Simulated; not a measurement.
Input of a run:

Contents of input.yaml:

```yaml
crystal:
  lattice:
    - [0.0, 3.34348178, 3.34348178]
    - [3.34348178, 0.0, 3.34348178]
    - [3.34348178, 3.34348178, 0.0]
  atoms:
    - { symbol: Mn, position: [0.0, 0.0, 0.0], spin: 4.0 }
    - { symbol: Br, position: [0.25, 0.25, 0.25] }
    - { symbol: Br, position: [0.75, 0.75, 0.75] }
hamiltonian:
  xc: pbe
  pseudopotentials: { kind: paw }
magnetization:
  spin_polarized: true
kpoints:
  mp_grid: { grid: [5, 5, 5] }
scf:
  occupations: { method: fermi_dirac, width: 0.05 }
output:
  forces: true
  stress: true
  eigenvalues: true
relax:
  f_tol: 0.01
  max_steps: 40
  cell: { stress_tol: 0.05, p_target: 20.0 }
```

Potentials or basis: built-in PAW.

Command:

```bash
$ dft run input.yaml --threads 2 --pin off --max-ram 5632MiB --backend cpu --events-out ev --progress --plain --runs-dir out
```

Question: Estimate the band gap on the k mesh.

Answer: 0.56 eV, indirect (least direct gap 0.70 eV).

Question: Predict the absolute moment.

Answer: 5.00 μB per cell.

Question: Estimate the relaxed volume.

Answer: 20.04 Å³/atom.

Step by step:
| step | energy change (eV) | largest force (eV/Å) | volume (Å³) |
| --- | --- | --- | --- |
| 1 | 0.0000 | 0.0000 | 74.75 |
| 2 | 0.4382 | 0.0000 | 64.34 |
| 3 | 1.0413 | 0.0000 | 58.79 |
| 4 | 0.8560 | 0.0000 | 60.19 |
| 5 | 0.8636 | 0.0000 | 60.13 |
| 6 | 0.8668 | 0.0000 | 60.13 |

Caveat: the volume moved by over 15 %; odd divisions of the mesh miss points on the zone boundary, where band edges often lie, so the gap on the mesh can be too wide; the plane-wave basis is chosen anew once the cell has moved, so the energies of steps on either side of that aren't comparable. A k mesh can miss the band edges.

Cost: the PBE cell relaxation behind this (3 atoms in its input) took 8.3 s of wall time on 2 threads of Arm Neoverse V2, with a peak memory of 0.34 GiB. The host was shared, so the time is rough. The program was a development build.
